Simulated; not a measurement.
Method: DFT PBE, scalar-relativistic, plane waves, PAW. All cells share a 420 eV cutoff and Γ-centred k meshes spaced about 0.3 Å⁻¹ or finer (0.25 for metals, 2π included). No spin polarisation in the final relaxations.

All energies are static (0 K, no zero-point motion). All come from trial cells, and lower structures may exist.

**Question.** These unrelaxed guesses for W2CN4 are each relaxed within their symmetry. Order them by the energy at which they end, lowest first.
1.

Space group Fd-3m:1 (No. 227). a = 8.480 Å, b = 8.480 Å, c = 8.480 Å, α = 90.00°, β = 90.00°, γ = 90.00°
```json
{"atom": "W", "site": "16d", "symmetry": ".-3m", "x": "0.3750", "y": "0.6250", "z": "0.3750"}
{"atom": "C", "site": "8a", "symmetry": "-43m", "x": "0.5000", "y": "0.0000", "z": "0.5000"}
{"atom": "N", "site": "32e", "symmetry": ".3m", "x": "0.6040", "y": "0.1040", "z": "0.3960"}
```

2.

Space group Pm (No. 6). a = 5.031 Å, b = 2.925 Å, c = 6.393 Å, α = 90.00°, β = 111.60°, γ = 90.00°
```json
{"atom": "W", "site": "1a", "symmetry": "m", "x": "0.9781", "y": "0.0000", "z": "0.0065"}
{"atom": "W", "site": "1b", "symmetry": "m", "x": "0.5306", "y": "0.5000", "z": "0.9935"}
{"atom": "C", "site": "1b", "symmetry": "m", "x": "0.6508", "y": "0.5000", "z": "0.4955"}
{"atom": "N", "site": "1a", "symmetry": "m", "x": "0.5656", "y": "0.0000", "z": "0.7792"}
{"atom": "N", "site": "1b", "symmetry": "m", "x": "0.0851", "y": "0.5000", "z": "0.8140"}
{"atom": "N", "site": "1a", "symmetry": "m", "x": "0.4203", "y": "0.0000", "z": "0.1858"}
{"atom": "N", "site": "1b", "symmetry": "m", "x": "0.9345", "y": "0.5000", "z": "0.2209"}
```

3.

Space group P-6m2 (No. 187). a = 2.950 Å, b = 2.950 Å, c = 11.300 Å, α = 90.00°, β = 90.00°, γ = 120.00°
```csv
atom,site,symmetry,x,y,z
W,2h,3m.,0.3333,0.6667,0.7800
C,1a,-6m2,0.0000,0.0000,0.0000
N,2g,3m.,0.0000,0.0000,0.6700
N,2g,3m.,0.0000,0.0000,0.8910
```

**Answer.** 1 (ends in Fd-3m, 0 meV/atom), 2 (ends in Pm, 100 meV/atom), 3 (ends in P-6m2, 133 meV/atom). Even the lowest end lies +0.04 eV/atom against the elements.

No dispersion correction is applied, so the spacing and binding between layers, chains or molecules are poorly described (P-6m2), and this can change margins and order among such cells. These runs have no spin–orbit coupling, which can matter for W. Cells relaxed within their symmetry can be saddle points. Some candidate types were left out of the draw beforehand, so a known form may be missing.

Time and hardware: 6 of the runs behind this (inputs of 7 to 14 atoms; 1 unconverged or failed) lasted 16 s to 8 min of wall time each (median 79 s), on one thread of AMD EPYC 7R43 (Zen 3). Launch command: `dft run input.yaml --threads 1 --pin off --max-ram 2560MiB --backend cpu --events-out ev --progress --plain --runs-dir out`. The hosts were shared with other jobs. The program was a development build.
